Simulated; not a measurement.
A crystal relaxed with r2SCAN in a PAW code has space group R3m:H (No. 160) and a = 3.967 Å, c = 19.698 Å.

```tsv
atom	site	x	y	z
Zn	3a	0.6667	0.3333	0.3331
Cd	3a	0.3333	0.6667	0.1687
Xx	3a	0.3333	0.6667	0.2972
Xx	3a	0.0000	0.0000	0.1176
```

The r2SCAN gap is direct at Γ: 1.83 eV. With PBE the gap is 1.34 eV and direct, at Γ. Meshes: r2SCAN 8×8×8, PBE 8×8×8.

Task: Which element is Xx?
A. Se
B. S
C. O
D. Te

Result: B. Xx is S: an ordered 4-atom cell of ZnCdS₂ on the zincblende lattice (R3m). Zn has 4 S at 2.32–2.40 Å; Cd has 4 S at 2.50–2.53 Å; S has 3 Zn at 2.40 Å and 1 Cd at 2.53 Å; S has 1 Zn at 2.32 Å and 3 Cd at 2.50 Å.

Spin-unpolarised throughout. Whether this structure exists isn't addressed.

Spin-orbit coupling is left out.

Time and hardware: 4 timed runs behind this took 24 to 87 s of wall time each, on 2 threads of Arm Neoverse N1 or Intel Xeon at 2.5 GHz (Skylake/Cascade Lake). Shared hosts; development build.
